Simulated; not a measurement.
The calculation used an electronic-structure code, DFT PBE, scalar-relativistic, plane waves, PAW, and for the lanthanide a 4f-in-core norm-conserving potential. All cells share a 630 eV cutoff and Γ-centred k meshes spaced at most about 0.3 Å⁻¹ (about 0.25 or finer for metals, 2π included). No spin polarisation.

Each guess is relaxed in cell and atoms at zero pressure, on a coarse mesh first where it starts far from rest and then on a converged one. The steps can't lower the symmetry of the start, but it can rise. Energies are static (0 K, no zero-point motion).

Two unrelaxed guesses for Li3Dy:

A.

```
CELL_PARAMETERS angstrom
0.00000 3.33221 3.33221
3.33221 0.00000 3.33221
3.33221 3.33221 0.00000
ATOMIC_POSITIONS crystal
Li 0.50000 0.50000 0.50000
Li 0.25000 0.25000 0.25000
Li 0.75000 0.75000 0.75000
Dy 0.00000 0.00000 0.00000
```

B.

```
CELL_PARAMETERS angstrom
4.43414 0.00000 0.00000
0.00000 4.43414 0.00000
0.00000 0.00000 3.11624
ATOMIC_POSITIONS crystal
Li 0.50000 0.50000 0.00000
Li 0.50000 0.00000 0.50000
Li 0.00000 0.50000 0.50000
Dy 0.00000 0.00000 0.00000
```

Question: Do they relax into the same structure? If not, which is lower?

Answer: No. B ends lower, by 44 meV/atom. A: Fm-3m at 18.5 Å³/atom → Fm-3m (BiF3 (D0_3) type) at 23.1 Å³/atom; B: P4/mmm at 15.3 Å³/atom → P4/mmm at 23.8 Å³/atom. Counting all near atoms (those within 1.25 times the shortest distance at each site; a plus sign parts nearer from farther groups), the end of A has Li 8+6, Dy 8+6 and the end of B has Li 10+4, Dy 10+4. End of A. Conventional cell: a = 7.172 Å. Li on a site of symmetry m-3m has 8 Li at 3.11 Å and 6 Dy at 3.59 Å; Li on a site of symmetry -43m is surrounded by 4 Dy at 3.11 Å, 4 Li at 3.11 Å and 6 Li at 3.59 Å; Dy has 8 Li at 3.11 Å and 6 Li at 3.59 Å. End of B. Conventional cell: a = 5.380 Å, c = 3.289 Å. Around Li on a site of symmetry 4/mmm lie 10 Li at 3.15–3.29 Å and 4 Dy at 3.80 Å; Li on a site of symmetry mmm has 4 Dy at 3.15 Å, 6 Li at 3.15–3.29 Å and 4 Li at 3.80 Å; around Dy lie 8 Li at 3.15 Å, 2 Dy at 3.29 Å and 4 Li at 3.80 Å.

Ends held by symmetry can be saddle points. Neither end is the lowest form computed: that has space group P4/mmm (No. 123) and lies 75 meV/atom below the better end. Even the lowest of the cells shown lies +0.18 eV/atom against the elements. Some candidate types were left out of the draw beforehand, so a known form may be missing.

The lanthanide is trivalent by construction, without f bands, f moments or other valences. The reference runs of the other elements, and any phases without the lanthanide, used 420 eV, which shifts energies against them by under 10 meV/atom. The lanthanide's reference is the lowest of its hcp, dhcp and fcc cells.
